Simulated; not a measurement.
Be2Re: from a trial structure to a relaxed crystal

The calculation used DFT PBE, scalar-relativistic, plane waves, PAW. Cutoff 420 eV, Γ-centred k mesh, Gaussian smearing, no spin polarisation in the final step.

A relaxed cell is given with its space group left out.

```yaml
crystal:
  lattice:
    - [3.71120, 0.00000, 0.00000]
    - [-1.85560, 3.21400, 0.00000]
    - [0.00000, 0.00000, 2.60628]
  atoms:
    - { symbol: Be, position: [0.33333, 0.66667, 0.50000] }
    - { symbol: Be, position: [0.66667, 0.33333, 0.50000] }
    - { symbol: Re, position: [0.00000, 0.00000, 0.00000] }
```

Energies over the elements count from the elements' standard structures at the same level, with no empirical corrections.

**Question.** What space group does it have?

**Answer.** P6/mmm (No. 191). Conventional cell: a = 3.711 Å, c = 2.606 Å. Be has 3 Be at 2.14 Å, 6 Re at 2.51 Å and 2 Be at 2.61 Å; Re has 12 Be at 2.51 Å and 2 Re at 2.61 Å.

**Question.** What is its formation energy per atom?

**Answer.** -0.07 eV/atom.

**Question.** Is it a metal?

**Answer.** Yes, bands cross the Fermi level on the 12×12×18 mesh.

The final run used a 12×12×18 mesh on its 3-atom cell and 0.10 eV smearing. For metals, differences of a few meV/atom aren't resolved. Spin–orbit coupling is left out. The cell came from a trial start, so Be2Re may not exist in this structure.

Cost: 3 runs of about 0.74 core-minutes in all, on Arm Neoverse V1 (shared hosts).